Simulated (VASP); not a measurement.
**A VASP 6.6.1 single-point calculation on Na$_{2}$S**

INCAR

```
IBRION = -1
LASPH = .TRUE.
LWAVE = .FALSE.
NSW = 0
SGIMA = 0.02
NELM = 91
EDIFF = 1E-7
ISIF = 2
ISMEAR = -1
GGA = PE
PREC = Accurate
NBANDS = 17
LREAL = .FALSE.
LCHARG = .FALSE.
ENCUT = 520
```

KPOINTS

```
KPOINTS created by Atomic Simulation Environment
0
Gamma
8 8 8
0 0 0
```

POSCAR

```
S  Na
 1.0000000000000000
     0.0000000000000000    3.2554324508155394    3.2554324508155394
     3.2554324508155394   -0.0000000000000000    3.2554324508155394
     3.2554324508155394    3.2554324508155394   -0.0000000000000000
 S   Na
   1   2
Cartesian
 -0.0000000000000000  0.0000000000000000  0.0000000000000000
  1.6277162254077697  1.6277162254077697  1.6277162254077697
  4.8831486762233096  4.8831486762233087  4.8831486762233087
```

The recommended PBE PAW datasets give the neutral cell 20 valence electrons.

Command

```
mpirun -np 1 vasp_std
```

Question: How does this run end, and what does it give?

Answer: It converged. Results: gap between bands v and c on the k mesh 2.53 eV; least direct gap on the k mesh 2.53 eV; pressure 0.8 GPa. Band v is the last that the valence electrons fill when counted band by band, and c is the next.

OSZICAR

```
N       E                     dE             d eps       ncg     rms          rms(c)
DAV:   1     0.151230362032E+03    0.15123E+03   -0.10254E+04   986   0.121E+03
DAV:   2     0.446576638948E+00   -0.15078E+03   -0.14686E+03  1044   0.327E+02
DAV:   3    -0.106028580426E+02   -0.11049E+02   -0.10985E+02  1211   0.882E+01
DAV:   4    -0.108148692569E+02   -0.21201E+00   -0.21172E+00  1212   0.129E+01
DAV:   5    -0.108186134014E+02   -0.37441E-02   -0.37435E-02  1330   0.172E+00    0.372E+00
DAV:   6    -0.100137429867E+02    0.80487E+00   -0.15921E+00  1331   0.554E+00    0.295E+00
DAV:   7    -0.996056966257E+01    0.53173E-01   -0.24482E-01  1163   0.208E+00    0.196E+00
DAV:   8    -0.997020684415E+01   -0.96372E-02   -0.19552E-02  1056   0.113E+00    0.611E-01
DAV:   9    -0.997028865524E+01   -0.81811E-04   -0.44700E-04  1308   0.128E-01    0.671E-01
DAV:  10    -0.997241327623E+01   -0.21246E-02   -0.22790E-03  1019   0.334E-01    0.905E-01
DAV:  11    -0.997186898758E+01    0.54429E-03   -0.57920E-04  1071   0.129E-01    0.546E-01
DAV:  12    -0.997166685443E+01    0.20213E-03   -0.17344E-04  1212   0.764E-02    0.404E-01
DAV:  13    -0.997149593646E+01    0.17092E-03   -0.25471E-04  1207   0.541E-02    0.207E-01
DAV:  14    -0.997147795958E+01    0.17977E-04   -0.22858E-05  1118   0.207E-02    0.133E-01
DAV:  15    -0.997146186311E+01    0.16096E-04   -0.24264E-05  1256   0.168E-02    0.732E-02
DAV:  16    -0.997145877446E+01    0.30886E-05   -0.38913E-06  1291   0.763E-03    0.430E-02
DAV:  17    -0.997145705929E+01    0.17152E-05   -0.48550E-06  1224   0.742E-03    0.133E-02
DAV:  18    -0.997145704131E+01    0.17977E-07   -0.50538E-07  1127   0.283E-03
   1 F= -.99714570E+01 E0= -.99711752E+01  d E =-.563764E-03
```

One setting is odd (misspelt tag), but here it hardly changes the result.

On sound settings PBE gives a gap of 2.53 eV on its mesh and a pressure of 0.8 GPa for the intended cell. This run's energy (σ→0) differs from it by 0 meV an atom.

Time and hardware: the VASP run behind this (3 atoms in its input) needed 35 s of wall time on one MPI rank of Intel Xeon Platinum 8488C. The host was shared with other jobs, which can slow a run.
